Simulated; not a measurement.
# MoAs2: levels along high-symmetry lines

```
Mo As
1.0
     3.25455    0.00000    0.00000
    -1.62727    2.81852    0.00000
     0.00000    0.00000    5.78687
Mo As
1 2
Direct
  0.00000 0.00000 0.00000
  0.33333 0.66667 0.30136
  0.66667 0.33333 0.69864
```

Atoms are numbered in the order listed.

The cell was built from the CdI2 type and relaxed in the same program, and has space group P-3m1; it needn't be a known or the stable phase.

Level of theory: DFT, PBE, all-electron LAPW, scalar-relativistic.

Settings: a Γ-centred 11×11×6 k mesh, Fermi–Dirac smearing of 0.03 eV, basis error target 1 meV/atom, no spin polarisation.

Points in fractions of the reciprocal vectors of this cell: Γ (0, 0, 0), M (0.5, 0, 0), K (0.333, 0.333, 0), A (0, 0, 0.5), L (0.5, 0, 0.5), H (0.333, 0.333, 0.5). The path joins them by straight lines in the order Γ–M–K–Γ–A–L–H–A–L; legs that retrace an earlier one aren't tabulated. Energies are in eV from the Fermi level.

List the levels at A between -8 and 6 eV.

-3.84, -3.17, -1.94 (×2), -0.09 (×2), 1.90, 2.38 (×2), 5.80 (×2).

List the levels at K between -8 and 6 eV.

-5.07, -4.88 (×2), -2.42 (×2), -1.49, 1.50, 2.53 (×2), 3.19 (×2), 4.97.

List the levels at Γ between -8 and 6 eV.

-6.50, -2.01 (×2), -1.10, -0.06 (×2), 2.56, 3.30 (×2), 4.35 (×2).

What is the band gap?

none: bands cross the Fermi level, a metal.

Run time: the run behind this (3 atoms in its input) took 71 s on one thread of Arm Neoverse V2. The command was `dft run input.yaml --threads 1 --pin off --max-ram 3072MiB --backend cpu --events-out ev --progress --plain --runs-dir out`. The host was shared with other jobs. The program was a development build.
